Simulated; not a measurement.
**As started on an O site in monoclinic HfO2, 96 atoms, charge 0**

All numbers below come from DFT, PBEsol, PAW, plane waves.

Command:

```sh
dft run in.yaml --threads 8 --pin off --max-ram 118750MiB --runs-dir r --events-out ev --progress --plain --backend cuda --devices 0, --max-vram 170GiB
```

The input less its lattice and atoms (starting moments on atoms near the defect: 1 μB in all):

```yaml
crystal:
  symmetry: { detect: false }
kpoints:
  mp_grid: { grid: [1, 1, 1], shift: [0.25, 0.25, 0.25] }
hamiltonian:
  xc: pbesol
magnetization:
  spin_polarized: true
scf:
  occupations: { method: fermi_dirac, width: 0.01 }
relax:
  f_tol: 0.03
  max_steps: 80
  escape_saddle: false
  adjacent_minimum: "off"
output:
  forces: true
  eigenvalues: true
  populations: true
```

Start:

```xyz
96
Lattice="10.1920 0.0000 -0.0281 0.0000 10.3531 0.0000 -1.7307 0.0000 10.3983" Properties=species:S:1:pos:R:3 pbc="T T T"
Hf    1.2200    0.2227    1.0724
Hf    0.3485    0.1962    6.2705
Hf    1.2336    5.3554    1.0664
Hf    0.3510    5.4007    6.2646
Hf    6.3183    0.2108    1.0531
Hf    5.4942    0.2035    6.2272
Hf    6.3013    5.3980    1.0640
Hf    5.4869    5.3814    6.3158
Hf    3.4361    2.8108    1.4889
Hf    2.5878    2.7963    6.7149
Hf    3.3988    7.9745    1.5054
Hf    2.5590    7.9488    6.7175
Hf    8.5278    2.7914    1.4956
Hf    7.6433    2.8137    6.6719
Hf    8.5119    7.9889    1.5137
Hf    7.6495    7.9795    6.6736
Hf    2.9494    4.9456    4.1206
Hf    2.1108    4.9402    9.2774
Hf    2.9842   10.1193    4.0933
Hf    2.1370   10.1460    9.3090
Hf    8.0950    4.9434    4.1090
Hf    7.2474    4.9650    9.2949
Hf    8.0799   10.1290    4.1110
Hf    7.1938   10.1111    9.3036
Hf    0.7715    2.3682    3.6850
Hf   -0.0512    2.3846    8.8778
Hf    0.8114    7.5430    3.6860
Hf   -0.0514    7.5596    8.8967
Hf    5.9183    2.3677    3.6841
Hf    5.0193    2.3575    8.8737
Hf    5.8785    7.5329    3.6677
Hf    5.0287    7.5240    8.8603
O     0.0401    1.7683    1.7746
O    -0.7959    1.7453    6.9861
O     0.0857    6.9084    1.7510
O    -0.7636    6.9318    6.9777
O     5.1896    1.7444    1.7676
O     4.3076    1.7185    6.9493
O     5.1839    6.9527    1.7502
O     4.2847    6.8989    6.9222
O     4.6214    4.3375    0.8565
O     4.6174    9.4950    0.8256
O     3.7043    9.5223    6.0108
O     9.6959    4.3454    0.8098
O     8.8136    4.3492    5.9961
O     9.6929    9.5326    0.7915
O     8.8504    9.5490    5.9973
O     4.1857    3.4151    3.3919
O     3.3020    3.4136    8.6119
O     4.1564    8.6155    3.4259
O     3.2979    8.6588    8.6137
O     9.2768    3.4639    3.4041
O     8.3881    3.4205    8.6268
O     9.2184    8.5713    3.3907
O     8.3845    8.5829    8.6010
O    -0.3685    0.8131    4.3374
O    -1.2133    0.8576    9.5817
O    -0.3372    6.0278    4.3748
O    -1.2444    5.9907    9.5815
O     4.7600    0.8606    4.3369
O     3.8678    0.8643    9.5332
O     4.7315    6.0205    4.3260
O     3.8375    6.0470    9.5529
O     1.8480    3.9263    2.5009
O     1.0265    3.9222    7.6485
O     1.9169    9.0716    2.4896
O     1.0492    9.0956    7.7410
O     6.9422    3.9592    2.4799
O     6.1032    3.9033    7.6975
O     6.9756    9.1071    2.4600
O     6.1169    9.1011    7.7080
O     2.7922    1.3467    0.1254
O     1.8843    1.3341    5.3151
O     2.7938    6.5253    0.0917
O     1.9431    6.5118    5.2952
O     7.9466    1.3875    0.1078
O     7.0267    1.3453    5.2760
O     7.9112    6.5024    0.0641
O     7.0407    6.5257    5.2832
O     2.3710    1.2561    2.6731
O     1.4789    1.2462    7.9019
O     2.3634    6.4203    2.6967
O     1.4743    6.4414    7.9268
O     7.4428    1.2598    2.6696
O     6.5951    1.2631    7.8519
O     7.4779    6.4165    2.7000
O     6.5882    6.4343    7.8381
O     1.4514    3.8419    5.0672
O     0.5822    3.8384   10.3265
O     1.4033    9.0078    5.0777
O     0.5922    9.0069   10.3065
O     6.5263    3.8933    5.0569
O     5.6596    3.8263   10.2590
O     6.5133    9.0444    5.1065
O     5.6742    9.0302   10.2692
As    3.7349    4.3441    5.9943
```

Steps:

```
 step  energy less the first (eV)  largest force component (eV/Å)
start                       0.000                          11.054
    1                      -4.945                           3.554
    2                      -7.046                           1.133
    3                      -7.476                           0.712
    4                      -7.808                           0.714
    5                      -8.067                           0.425
    6                      -8.236                           0.169
    7                      -8.242                           0.257
    8                      -8.244                           0.152
    9                      -8.250                           0.075
   10                      -8.251                           0.030
   11                      -8.252                           0.005
```

End:

```xyz
96
Lattice="10.1920 0.0000 -0.0281 0.0000 10.3531 0.0000 -1.7307 0.0000 10.3983" Properties=species:S:1:pos:R:3 pbc="T T T"
Hf    1.2293    0.2064    1.0705
Hf    0.3388    0.1573    6.2578
Hf    1.2482    5.3833    1.0649
Hf    0.4068    5.3795    6.2904
Hf    6.3242    0.2096    1.0516
Hf    5.4501    0.2525    6.2548
Hf    6.3283    5.4048    1.0513
Hf    5.7710    5.4591    6.2470
Hf    3.4392    2.8177    1.4873
Hf    2.3616    2.6109    6.7546
Hf    3.4289    7.9641    1.5014
Hf    2.6146    8.0031    6.6894
Hf    8.5206    2.8004    1.4681
Hf    7.7012    2.7907    6.6924
Hf    8.5328    7.9698    1.4767
Hf    7.6834    8.0324    6.6934
Hf    3.0103    4.9752    4.0772
Hf    2.1665    4.9405    9.2554
Hf    3.0043   10.1292    4.0869
Hf    2.1345   10.0899    9.3196
Hf    8.1537    4.9541    4.0468
Hf    7.2410    4.9404    9.2989
Hf    8.0711   10.1316    4.0621
Hf    7.2128   10.1484    9.2872
Hf    0.7968    2.3423    3.6516
Hf   -0.0827    2.3622    8.9219
Hf    0.7945    7.5483    3.6620
Hf   -0.0775    7.5332    8.8734
Hf    5.9025    2.3789    3.6496
Hf    4.9794    2.3696    8.8558
Hf    5.8978    7.5464    3.6576
Hf    5.0494    7.5645    8.8365
O     0.0712    1.7467    1.7379
O    -0.7790    1.7291    6.9592
O     0.0863    6.9279    1.7497
O    -0.7929    6.9301    6.9404
O     5.1791    1.7667    1.7314
O     4.2602    1.8357    6.9059
O     5.1755    6.9392    1.7572
O     4.5135    7.1960    6.8221
O     4.5809    4.3770    0.8405
O     4.5824    9.5142    0.8380
O     3.6676    9.6237    6.0454
O     9.6806    4.3386    0.8080
O     8.8198    4.3621    6.0022
O     9.6774    9.5141    0.8047
O     8.8013    9.5311    5.9745
O     4.1533    3.4182    3.4625
O     3.1126    3.1540    8.8360
O     4.1417    8.5683    3.4443
O     3.2786    8.5489    8.6296
O     9.2588    3.4013    3.3836
O     8.3713    3.3738    8.6383
O     9.2412    8.5837    3.4039
O     8.4002    8.6271    8.5911
O    -0.3814    0.8189    4.3379
O    -1.2341    0.8104    9.5665
O    -0.2978    5.9678    4.3417
O    -1.2189    5.9919    9.5574
O     4.7418    0.8329    4.3220
O     3.9163    0.7314    9.5067
O     4.8027    5.9553    4.3581
O     3.8827    6.0373    9.5537
O     1.8691    3.9197    2.4857
O     0.8482    3.8584    7.7176
O     1.8651    9.0910    2.4814
O     1.0090    9.0797    7.6775
O     6.9688    3.9171    2.4579
O     6.1624    3.9351    7.6613
O     6.9540    9.0918    2.4640
O     6.1172    9.1539    7.6844
O     2.8053    1.3221    0.1023
O     1.8862    1.2728    5.2618
O     2.8076    6.5012    0.0897
O     1.9505    6.5494    5.2637
O     7.8807    1.3420    0.0617
O     7.0257    1.3611    5.2614
O     7.9168    6.5056    0.0559
O     7.1655    6.6114    5.1991
O     2.3723    1.2453    2.6840
O     1.4414    1.1688    7.9154
O     2.3821    6.4166    2.6886
O     1.4431    6.4639    7.9037
O     7.4610    1.2454    2.6601
O     6.5662    1.2707    7.8568
O     7.4752    6.4156    2.6487
O     6.6807    6.4487    7.8751
O     1.4436    3.7771    5.0702
O     0.5581    3.8330   10.3068
O     1.4297    9.0041    5.0777
O     0.5655    9.0001   10.2902
O     6.5636    3.8702    5.0580
O     5.6420    3.8366   10.2510
O     6.4933    9.0559    5.0740
O     5.6642    9.0027   10.2716
As    3.4669    4.8515    6.8266
```

The run converged.

Time: 18 s of wall time on one NVIDIA GB200 with 8 processor threads, on a host shared with other runs; peak host memory 2.3 GiB.

Task: How much energy did the relaxation gain, and which atom moved most?

Result: 8.25 eV in 11 steps, from a start with small random displacements; atom 96 (As) moved 1.01 Å, the median atom 0.05 Å (drift of the whole cell removed).

The moment started at 1 μB and ended at 1.0 μB; no other spin state is shown. The one k point has no symmetry partners, which can distort the end along one axis.
